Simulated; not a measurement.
# GdIn (CsCl type): how the settings move a single-point run

How sensitive is a single-point run of GdIn (CsCl type) to its settings? A reference run comes first, then three runs with altered input.

Method: reference: DFT PBE+U, scalar-relativistic, plane waves, PAW.

2 further runs of the same task are left out: 1 that didn't finish, 1 set aside as unsound or not needed.

**1. Starting point**

The structure is cubic, space group Pm-3m (No. 221). Conventional cell: a = 3.830 Å, b = 3.830 Å, c = 3.830 Å, α = 90.00°, β = 90.00°, γ = 90.00°. Gd (site symmetry m-3m) has 8 In at 3.32 Å as nearest neighbours. In (site symmetry m-3m) is surrounded by 8 Gd at 3.32 Å.

Coordinates:

```
CELL_PARAMETERS angstrom
3.83000 0.00000 0.00000
0.00000 3.83000 0.00000
0.00000 0.00000 3.83000
ATOMIC_POSITIONS crystal
Gd 0.00000 0.00000 0.00000
In 0.50000 0.50000 0.50000
```

**2. Baseline**

The input, input.yaml:

```yaml
crystal:
  lattice:
    - [3.829998023, 0.0, 0.0]
    - [0.0, 3.829998023, 0.0]
    - [0.0, 0.0, 3.829998023]
  atoms:
    - { symbol: Gd, position: [0.0, 0.0, 0.0], spin: 7.0 }
    - { symbol: In, position: [0.5, 0.5, 0.5] }
basis:
  ecutwfc: 420
  ecutrho_ratio: 4
kpoints:
  mp_grid: { grid: [8, 8, 8] }
hamiltonian:
  xc: pbe
  hubbard: { sites: [{ species: Gd, l: f, u_eff: 6.0 }] }
scf:
  occupations: { method: gaussian, width: 0.05 }
  lower_state_search: "off"
output:
  forces: true
  stress: true
  eigenvalues: true
  populations: true
  hubbard: { sites: [{ species: Gd, l: f }] }
magnetization:
  spin_polarized: true
checkpoint:
  read: start.run
  write: ck
  compress: false
  write_wavefunctions: false
  write_every: 100000
```

Started as:

```console
dft run input.yaml --threads 4 --pin off --max-ram 6144MiB --backend cpu --events-out ev --progress --plain --runs-dir out
```

**3. Changed: ecutrho_ratio 6, accuracy high, lower_state_search left out**

The input, input.yaml:

```yaml
crystal:
  lattice:
    - [3.829998023, 0.0, 0.0]
    - [0.0, 3.829998023, 0.0]
    - [0.0, 0.0, 3.829998023]
  atoms:
    - { symbol: Gd, position: [0.0, 0.0, 0.0], spin: 7.0 }
    - { symbol: In, position: [0.5, 0.5, 0.5] }
basis:
  ecutwfc: 420
  ecutrho_ratio: 6
kpoints:
  mp_grid: { grid: [8, 8, 8] }
hamiltonian:
  xc: pbe
  hubbard: { sites: [{ species: Gd, l: f, u_eff: 6.0 }] }
scf:
  occupations: { method: gaussian, width: 0.05 }
output:
  forces: true
  stress: true
  write_density: true
  write_potential: true
  elf: true
  volumetric_format: npy
magnetization:
  spin_polarized: true
accuracy: high
```

**4. Changed: xc pbesol, lower_state_search left out**

The input, input.yaml:

```yaml
crystal:
  lattice:
    - [3.829998023, 0.0, 0.0]
    - [0.0, 3.829998023, 0.0]
    - [0.0, 0.0, 3.829998023]
  atoms:
    - { symbol: Gd, position: [0.0, 0.0, 0.0], spin: 7.0 }
    - { symbol: In, position: [0.5, 0.5, 0.5] }
basis:
  ecutwfc: 420
  ecutrho_ratio: 4
kpoints:
  mp_grid: { grid: [8, 8, 8] }
hamiltonian:
  xc: pbesol
  hubbard: { sites: [{ species: Gd, l: f, u_eff: 6.0 }] }
scf:
  occupations: { method: gaussian, width: 0.05 }
output:
  forces: true
  stress: true
magnetization:
  spin_polarized: true
```

**5. Variant: mp_grid.grid [5, 5, 5], xc revpbe, lower_state_search left out**

The input, input.yaml:

```yaml
crystal:
  lattice:
    - [3.829998023, 0.0, 0.0]
    - [0.0, 3.829998023, 0.0]
    - [0.0, 0.0, 3.829998023]
  atoms:
    - { symbol: Gd, position: [0.0, 0.0, 0.0], spin: 7.0 }
    - { symbol: In, position: [0.5, 0.5, 0.5] }
basis:
  ecutwfc: 420
  ecutrho_ratio: 4
kpoints:
  mp_grid: { grid: [5, 5, 5] }
hamiltonian:
  xc: revpbe
  hubbard: { sites: [{ species: Gd, l: f, u_eff: 6.0 }] }
scf:
  occupations: { method: gaussian, width: 0.05 }
output:
  forces: true
  stress: true
magnetization:
  spin_polarized: true
```

**Question.** What will these runs give? Wanted: for each run, ending; energy change; pressure; gap; abs. moment; force.

**Answer**, as computed:

| run | ending | energy change | pressure (GPa) | gap (eV) | abs. moment (μB) | force (eV/Å) | cycles | time |
| --- | --- | --- | --- | --- | --- | --- | --- | --- |
| reference | converged | 0 | -0.7 | 0.00 | 7.48 | 0.00 | - | 4.7 s |
| 1: ecutrho_ratio 6, accuracy high, lower_state_search left out | converged | 0.0 meV/atom | -0.7 | 0.00 | 7.48 | 0.00 | 13 | 6.7 s |
| 2: xc pbesol, lower_state_search left out | converged | not comparable | -3.6 | 0.00 | 7.41 | 0.00 | 10 | 5.2 s |
| 3: mp_grid.grid [5, 5, 5], xc revpbe, lower_state_search left out | converged | not comparable | 0.8 | 0.00 | 7.36 | 0.00 | 9 | 2.8 s |

Times don't compare one to one where runs were asked for different outputs or read a saved state (see the inputs); cycles may leave out searches for a lower state.

Residual by cycle in the longest SCF loop of each run; runs are numbered as in the table. The quantity is the density residual dr2, in eV.

| cycle | reference | run 1 | run 2 | run 3 |
| --- | --- | --- | --- | --- |
| 1 | 0.00864 | 0.83 | 0.88 | 0.832 |
| 2 | 0.00571 | 0.509 | 0.53 | 0.421 |
| 3 | 3.1e-4 | 0.0655 | 0.0647 | 0.037 |
| 4 | 2.5e-5 | 0.00513 | 0.00524 | 0.0013 |
| 5 | 9.6e-7 | 0.00306 | 0.00281 | 4.7e-4 |
| 6 | 1.0e-7 | 7.8e-5 | 6.8e-5 | 1.0e-5 |
| 8 | 8.4e-9 | 3.5e-6 | 7.8e-7 | 3.2e-8 |
| 9 | - | 1.1e-7 | 4.4e-8 | 1.2e-9 |
| 10 | - | 7.8e-9 | 5.5e-9 | - |
| 11 | - | 5.7e-10 | - | - |
| 12 | - | 3.7e-11 | - | - |
| 13 | - | 1.0e-12 | - | - |

**Reading.** «ecutrho_ratio 6, accuracy high, lower_state_search left out» leaves the energy as it was.

Time and hardware: 4 timed runs behind this (inputs of 2 atoms) took 2.8 to 6.7 s of wall time each, on 4 threads of Intel Xeon Platinum 8259CL (Skylake/Cascade Lake). Of these: PBE+U single point, 4.7 s. The hosts were shared, and the program was a development build.
